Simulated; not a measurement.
# GdSe: what a change of element does

All numbers are results of PBE+U, scalar-relativistic (spin polarisation where moments were expected) in a plane-wave PAW code at 420 eV, Gaussian smearing of 0.05 eV, not measurements. U_eff = 6 eV on Gd 4f.

GdSe was relaxed to zero pressure in the rocksalt structure.

Symmetry: Fm-3m, No. 225, cubic system. Conventional cell: a = 5.845 Å, b = 5.845 Å, c = 5.845 Å, α = 90.00°, β = 90.00°, γ = 90.00°. Gd (site symmetry m-3m) is surrounded by 6 Se at 2.92 Å. Around Se (site symmetry m-3m) lie 6 Gd at 2.92 Å. Neighbours are those within 15 % of a site's shortest distance, so a longer bond may be listed from one end only.

Results for GdSe†: a (Å) 5.845, V (Å³/atom) 24.96, shortest unlike bond (Å) 2.92, gap (eV) metal, largest moment (μB) 7.13, moments opposed, B0 (GPa) 76.

Task: All Se is replaced by Te and the cell relaxed again in the same space group, with U_eff = 6 eV on Gd 4f. What comes out?

Result: GdTe†: a (Å) 6.238, V (Å³/atom) 30.34, shortest unlike bond (Å) 3.12, gap (eV) metal, largest moment (μB) 7.22, moments opposed, B0 (GPa) 59.

The volume changes by +21.6 %, or +6.7 % in mean length, and the shortest unlike bond by 0.20 Å. The bulk modulus goes from 75.6 to 59.5 GPa, as V^−1.2: with like bonding the larger cell is the softer.

Whether GdTe forms in this structure isn't claimed. † A lower electronic state or magnetic order may exist, which would shift these entries. The magnetic order is the one that the runs kept or chose among a few; it needn't be the lowest. The heavy elements are treated without spin–orbit coupling.

All runs used the PAW datasets of the set soft_2.

Run times: 16 of the runs behind this (inputs of 4 atoms) needed 28 s to 1.9 min of wall time each (median 38 s), on 2 threads of Arm Neoverse N1 or Arm Neoverse V1. Launch command of the longest: `dft run input.yaml --threads 2 --pin off --max-ram 3072MiB --backend cpu --events-out ev --progress --plain --runs-dir out`. The hosts were shared, and the program was a development build.
